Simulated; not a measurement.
Theory: DFT PBE, scalar-relativistic, plane waves, PAW. Cutoff 420 eV, Γ-centred meshes of about 0.25 Å⁻¹ or finer for metals and 0.3 Å⁻¹ for insulators (2π included), Gaussian smearing. No spin polarisation.

All energies are static (0 K, no zero-point motion).

Two relaxed structures of ScAlN2:

A.

```
Sc Al N
1.0
    -2.34539    2.34539    4.55398
     2.34539   -2.34539    4.55398
     2.34539    2.34539   -4.55398
Sc Al N
2 2 4
Direct
  0.00000 0.00000 0.00000
  0.75000 0.25000 0.50000
  0.50000 0.50000 0.00000
  0.25000 0.75000 0.50000
  0.59300 0.62500 0.46800
  0.15700 0.12500 0.53200
  0.87500 0.40700 0.03200
  0.37500 0.84300 0.96800
```

B.

```
Sc Al N
1.0
    -2.19681    2.19681    4.19689
     2.19681   -2.19681    4.19689
     2.19681    2.19681   -4.19689
Sc Al N
2 2 4
Direct
  0.75000 0.25000 0.50000
  0.00000 0.00000 0.00000
  0.25000 0.75000 0.50000
  0.50000 0.50000 0.00000
  0.48785 0.98786 0.50000
  0.01214 0.51214 0.50000
  0.26215 0.26215 0.00000
  0.73786 0.73786 0.00000
```

**Question.** Which form is favoured at zero pressure, and by what margin per atom?

**Answer.** B is lower, by 21 meV/atom. A has the chalcopyrite type, space group I-42d (No. 122), 12.5 Å³/atom and a gap of 2.72 eV on its mesh; B has Sc and Al ordered on rock salt sites, space group I4_1/amd (No. 141), 10.1 Å³/atom and a gap of 0.98 eV. Counting N atoms around Al and Sc (those within 1.25 times the shortest such distance or 1.15 times the sum of covalent radii, 1.27 where that leaves under three; a plus sign parts nearer from farther groups), A has Sc 4, Al 4 and B has Sc 6, Al 2+4. The denser one is the lower, and pressure would at first widen the difference. In A, Sc is surrounded by 4 N at 2.10 Å; Al has 4 N at 1.93 Å; N is surrounded by 2 Al at 1.93 Å and 2 Sc at 2.10 Å. In B, around Sc lie 6 N at 2.20 Å, 4 Sc at 3.04 Å and 8 Al at 3.04–3.11 Å; Al is surrounded by 2 N at 2.00 Å, 4 N at 2.20 Å, 4 Al at 3.04 Å and 8 Sc at 3.04–3.11 Å; N is surrounded by 1 Al at 2.00 Å, 2 Al at 2.20 Å and 3 Sc at 2.20 Å. Both come from trial cells of a structure search, whose lowest cell (Pna2_1, 12.3 Å³/atom) lies 53 meV/atom below the lower of the two.

Kohn–Sham gaps at this level usually fall short of measured ones. Cells relaxed within their symmetry can be saddle points. Some candidate types were left out of the draw beforehand, so a known form may be missing.

Time and hardware: 3 of the runs behind this (PBE cell relaxation; inputs of 8 to 16 atoms) took 26 to 84 s of wall time each, on one thread of Intel Xeon 6975P-C (Granite Rapids). Launch command: `dft run input.yaml --threads 1 --pin off --max-ram 2560MiB --backend cpu --events-out ev --progress --plain --runs-dir out`. The hosts were shared, so the times are rough. The program was a development build.
